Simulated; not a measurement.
**Equation of state of rubidium, omega (AlB2-type)**

These are results of an electronic-structure code, DFT, revPBE, plane waves (420 eV) with PAW, scalar-relativistic, not measurements. The PAW files were generated under PBE, with cores re-solved for the functional.

The cell is scaled uniformly from the relaxed one, with fractional coordinates and shape fixed. Energies are extrapolated to zero smearing, pressures are those at the given smearing. Magnetic state: spin not included.

| V (Å³/atom) | E − E₀ (meV/atom) | P (GPa) |
| --- | --- | --- |
| 87.922 | 12.4 | 0.38 |
| 91.918 | 5.1 | 0.23 |
| 95.915 | 1.1 | 0.11 |
| 99.911 | 0.0 | 0.01 |
| 103.908 | 1.2 | -0.08 |
| 107.904 | 4.3 | -0.15 |
| 111.901 | 9.0 | -0.21 |

(1) Fit a third-order Birch-Murnaghan equation.

Results:

(1) V₀ = 99.73 Å³/atom, B₀ = 2.3 GPa, B₀′ = 3.7.

Timing: 7 timed runs behind this (revPBE equation of state; inputs of 3 atoms) took 1.1 to 1.9 s of wall time each (median 1.4 s), on 2 threads of Intel Xeon 6975P-C (Granite Rapids). The hosts were shared with other jobs. The program was a development build.
